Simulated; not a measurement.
BeSe in the h-MgO structure (no longer in that coordination), relaxed with r2SCAN. It is hexagonal, P6_3/mmc (No. 194); a = 3.668 Å, c = 7.408 Å in the conventional setting, 21.58 Å³ an atom. Around Be lie 3 Se at 2.12 Å; around Se lie 3 Be at 2.12 Å.

```
CELL_PARAMETERS angstrom
3.66776 0.00000 0.00000
-1.83388 3.17638 0.00000
0.00000 0.00000 7.40829
ATOMIC_POSITIONS crystal
Be 0.33333 0.66667 0.25000
Be 0.66667 0.33333 0.75000
Se 0.66667 0.33333 0.25000
Se 0.33333 0.66667 0.75000
```

4 runs of a plane-wave code on this cell differ in the functional (and in the settings that go with it). Levels are in eV from each run's valence top; v1 is the last filled band, c1 the first empty one.

Run A, mean stress -0.2 GPa (compression positive):
```
point     v4     v3     v2     v1    c1    c2
    Γ  -0.89  -0.77  -0.68  -0.68  4.84  5.95
    M  -2.45  -2.16  -1.36  -0.16  4.59  5.15
    K  -4.41  -4.00  -0.52  -0.52  5.45  5.45
    A  -0.79  -0.79  -0.79  -0.79  5.99  5.99
    L  -2.31  -2.31  -0.59  -0.59  4.54  4.54
    H  -4.22  -4.22  -0.24  -0.24  4.61  4.61
```

Run B, mean stress 0.0 GPa (compression positive):
```
point     v4     v3     v2     v1    c1    c2
    Γ  -0.88  -0.78  -0.68  -0.68  5.19  6.31
    M  -2.43  -2.15  -1.37  -0.17  4.98  5.53
    K  -4.39  -3.99  -0.53  -0.53  5.83  5.83
    A  -0.78  -0.78  -0.78  -0.78  6.34  6.34
    L  -2.30  -2.30  -0.60  -0.60  4.93  4.93
    H  -4.20  -4.20  -0.24  -0.24  4.99  4.99
```

Run C, mean stress +0.7 GPa (compression positive):
```
point     v4     v3     v2     v1    c1    c2
    Γ  -0.86  -0.72  -0.67  -0.67  3.81  4.79
    M  -2.29  -2.04  -1.28  -0.16  3.61  4.14
    K  -4.05  -3.73  -0.51  -0.51  4.37  4.37
    A  -0.76  -0.76  -0.76  -0.76  4.82  4.82
    L  -2.17  -2.17  -0.56  -0.56  3.58  3.58
    H  -3.93  -3.93  -0.22  -0.22  3.59  3.59
```

Run D, mean stress -2.5 GPa (compression positive):
```
point     v4     v3     v2     v1    c1    c2
    Γ  -0.86  -0.73  -0.67  -0.67  3.55  4.69
    M  -2.30  -2.04  -1.32  -0.18  3.47  4.05
    K  -4.02  -3.76  -0.53  -0.53  4.26  4.26
    A  -0.77  -0.77  -0.77  -0.77  4.67  4.67
    L  -2.18  -2.18  -0.58  -0.58  3.43  3.43
    H  -3.97  -3.97  -0.22  -0.22  3.46  3.46
```

Question: Match the runs to LDA, PBE, HSE06, DDH-PBE0.

Answer: A is HSE06, B is DDH-PBE0, C is PBE, D is LDA. In order of the gap: LDA 3.19, PBE 3.36, HSE06 4.31, DDH-PBE0 4.69 eV.

Simulation only: spin-unpolarised, and no claim that this is the phase found in nature.

The runs are scalar-relativistic, without spin-orbit coupling.

The program warns that its thresholds are loose for a hybrid's stress.

The meshes of the hybrids are coarse, so their gaps aren't converged to the digits shown.

Timing: 7 timed runs behind this (inputs of 4 atoms) took 10 s to 6.8 min of wall time each (median 2 min), on 2 threads (processor not recorded). Of these: LDA single point, 10 s; PBE band structure, 25 s; r2SCAN relaxation, 1.8 min; PBE relaxation, 3.6 min; HSE06 single point, 6.8 min. The times give a sense of scale, and aren't a controlled comparison. The program was a development build.
